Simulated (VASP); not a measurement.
CuH3: single point with PBE

Crystal: CuH3.

```
Cu H
1.0
     0.00000    3.32476    3.32476
     3.32476    0.00000    3.32476
     3.32476    3.32476    0.00000
Cu H
2 6
Cartesian
  1.6624 1.6624 1.6624
  4.9871 4.9871 4.9871
  1.4024 3.3248 3.3248
  5.2471 3.3248 3.3248
  3.3248 1.4024 3.3248
  3.3248 5.2471 3.3248
  3.3248 3.3248 1.4024
  3.3248 3.3248 5.2471
```

The cell was built by a generator and needn't be a form met in nature.

```json
{
 "Program": "VASP 6.6.1",
 "Task": "single point",
 "Functional": "PBE",
 "Potentials or basis": "VASP PAW PBE potentials, release 64 (Cu, H)",
 "Cutoff": "520 eV",
 "k mesh": "4 × 4 × 4",
 "Occupations": "gaussian, width 0.1 eV",
 "Spin": "no spin polarisation",
 "Dipole correction": "no",
 "Further INCAR settings": "ALGO = Normal; EDIFF = 1e-07; NBANDS = 24"
}
```

The pressure is -22.0 GPa. The largest force is 0.324 eV/Å. The band gap on the k mesh is none (metal or under the smearing width).

Forces in eV/Å, atoms in the order of the input:
```
Cu   0.000  0.000  0.000
Cu   0.000  0.000  0.000
H   -0.324  0.000  0.000
H    0.324  0.000  0.000
H    0.000 -0.324  0.000
H    0.000  0.324  0.000
H    0.000  0.000 -0.324
H    0.000  0.000  0.324
```

Levels at points of the mesh, in eV from the Fermi level:
| k point | band 11 | band 12 | band 13 | band 14 | band 15 | band 16 | band 17 | band 18 |
| --- | --- | --- | --- | --- | --- | --- | --- | --- |
| (0.00, 0.00, 0.00) | -2.12 | 0.13 | 0.13 | 0.13 | 2.10 | 2.10 | 3.30 | 3.30 |
| (0.50, 0.00, 0.00) | -2.42 | -2.37 | -0.54 | -0.54 | 0.58 | 0.58 | 1.85 | 3.81 |
| (0.50, 0.50, 0.00) | -2.39 | -2.26 | -2.13 | -1.89 | -0.13 | 0.70 | 1.98 | 5.77 |

Run time: 10 s on 1 thread of Intel(R) Xeon(R) 6975P-C (Granite Rapids), with other jobs on the host, peak memory 0.2 GiB.

Caveat: the k mesh is coarse (spacing up to 0.41 Å⁻¹), so the values aren't converged; so large a pressure means that the cell lies far from this level's equilibrium, or that cutoff or potentials fall short.
